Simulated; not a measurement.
## CaClBr (Janus 2H monolayer) from LDA to hybrids

All numbers come from an electronic-structure code. Simulation only: non-magnetic, and no claim that this is the phase found in nature.

Structure: a free-standing Janus 2H monolayer of CaClBr, at its r2SCAN minimum. In-plane lattice: a = 3.993 Å, b = 3.993 Å, γ = 120.0°; thickness between the outer nuclei 3.36 Å. Ca has 3 Cl at 2.79 Å and 3 Br at 2.92 Å; Cl has 3 Ca at 2.79 Å; Br has 3 Ca at 2.92 Å.

```xyz
3
Lattice="3.9927 0.0000 0.0000 -1.9963 3.4578 0.0000 0.0000 0.0000 30.9239" Properties=species:S:1:pos:R:3 pbc="T T F"
Ca    0.0000    2.3052    9.0742
Cl    1.9963    1.1526   10.6434
Br    1.9963    1.1526    7.2824
```
The sheet repeats along a and b alone.

Relaxed lattice by functional, symmetry kept:
```csv
functional,k mesh,a (Å),thickness (Å)
PBE,12×12×1,4.022,3.37
r2SCAN,6×6×1,3.993,3.36
PBEsol,6×6×1,3.945,3.34
LDA,6×6×1,3.868,3.32
```

Gaps on the r2SCAN cell, each the least over its mesh and the special points:

| level | k mesh | gap (eV) | kind | edges | least direct gap (eV) | rough cost |
| --- | --- | --- | --- | --- | --- | --- |
| LDA | 12×12×1 | 4.04 | indirect | Γ → M | 4.23 | 40 core-seconds |
| PBE | 12×12×1 | 4.26 | indirect | Γ → M | 4.45 | 50 core-seconds |
| PBE+SOC | 12×12×1 | 4.11 | indirect | Γ → M | 4.39 | 3 core-minutes |
| r2SCAN | 12×12×1 | 4.70 | indirect | Γ → M | 4.90 | 100 core-seconds |
| HSE06 | 6×6×1 | 5.51 | indirect | Γ → M | 5.76 | 16 core-minutes |
| PBE0 | 6×6×1 | 6.24 | indirect | Γ → M | 6.50 | 14 core-minutes |

PBE: smearing of 0.02 eV; the others have fixed occupations.
Wave cutoffs: 420 eV, 500 eV (r2SCAN).
Costs come from shared machines and give only the order; PBE's includes the band path. The runs had 4 threads of Intel(R) Xeon(R) Processor @ 2.50GHz (Skylake/Cascade Lake), with other jobs on the host.

HSE06 gives an indirect gap of 5.51 eV, from Γ to M; the least direct gap is 5.76 eV at M. Spin-orbit coupling changes the PBE gap by -0.160 eV, to 4.11 eV.

r2SCAN covers 35 % of the step from PBE to HSE06, while HSE06 needs about 10 times r2SCAN's rough cost (on a coarser mesh). Spin-orbit coupling moves the least or the direct gap by up to 0.16 eV, so it has to be included where a tenth of an eV counts. All these functionals give a gap of the same kind, indirect.

Only the levels marked +SOC include spin-orbit coupling.

For some runs the program warns that the potential is rough where the density is thin, which bears on empty states near the vacuum.
